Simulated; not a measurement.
## zincblende-structured CoP

The computed numbers are results of PBE, scalar-relativistic (collinear spin) in a plane-wave PAW code at 420 eV, 12×12×12 k-mesh, Gaussian smearing of 0.05 eV. The datasets are the program's generated set soft_2.

```xyz
2
Lattice="0.0000 2.4847 2.4847 2.4847 0.0000 2.4847 2.4847 2.4847 0.0000" Properties=species:S:1:pos:R:3 pbc="T T T"
Co    0.0000    0.0000    0.0000
P     1.2423    1.2423    1.2423
```

This is a trial structure; measured cells of the compound in the Crystallography Open Database are in space group Pnma.

Magnetic state: non-magnetic, site spin moments none.

The run above is the reference. The same cell was run again with other input settings; several of them aren't fit for production, so the rows show the settings' effect and aren't properties of the material.

```tsv
keys changed	outcome	ΔE (meV/atom)	P (GPa)	gap on the mesh (eV)	cell moment (μB)	largest force component (eV/Å)	SCF iterations	rough core-seconds	new warnings
none (reference)	converged	0.0	0.0	metal	0.00	0.000	–	–	–
scf.algorithm: "density_mixing"; kpoints.mp_grid.grid: [12, 12, 12] → [10, 10, 10]	converged	0.2	0.0	metal	0.00	0.000	14	5	–
accuracy: "low"; basis.xc_grid: 2; basis.ecutwfc: 420 → "550 eV"	converged	-1.5	0.0	metal	0.00	0.000	14	17	–
basis.xc_grid: 1	converged	0.0	0.0	metal	0.00	0.000	14	8	–
scf.occupations.method: "gaussian" → "fermi_dirac"; scf.occupations.width: 0.05 → 0.005; scf.mixing.algorithm: "broyden"; scf.mixing.beta: 0.3	converged	0.0	0.0	metal	0.00	0.000	21	15	stability check not made
```

These changes also left energy (to 0.1 meV/atom), pressure, gap, moment and forces as in the reference: basis.ecutrho_ratio: 4 → 12; scf.eigensolver.kind: "davidson"; basis.xc_grid: 4 | scf.n_extra_bands: 2 | basis.xc_grid: 1 | scf.algorithm: "density_mixing"; scf.mixing.algorithm: "msr1"; scf.mixing.beta: 0.5; scf.mixing.ndim: 16.

ΔE is the energy with the smearing extrapolated to zero. It is left out where the change alters the Hamiltonian or the spin treatment. The varied runs start from atomic densities (corrected by the program's trained start where that serves), with the default search for lower states unless a row changes it.

Q: What happens with these changes: hamiltonian.hubbard: {"sites": [{"species": "Co", "l": "d", "u_eff": 6.0}], "double_counting": "fll"}; hamiltonian.xc: "pbe" → "r2scan"?

A: outcome converged, P (GPa) 31.9, gap on the mesh (eV) metal, cell moment (μB) 2.00, largest force component (eV/Å) 0.000, SCF iterations 27, rough core-seconds 70, new warnings cutoff below recommended; filled band counts differ across k points; stability check not made.

Hardware used for the timed runs behind this: 2 threads of Arm Neoverse V2. The hosts were shared with other jobs. The program was a development build.
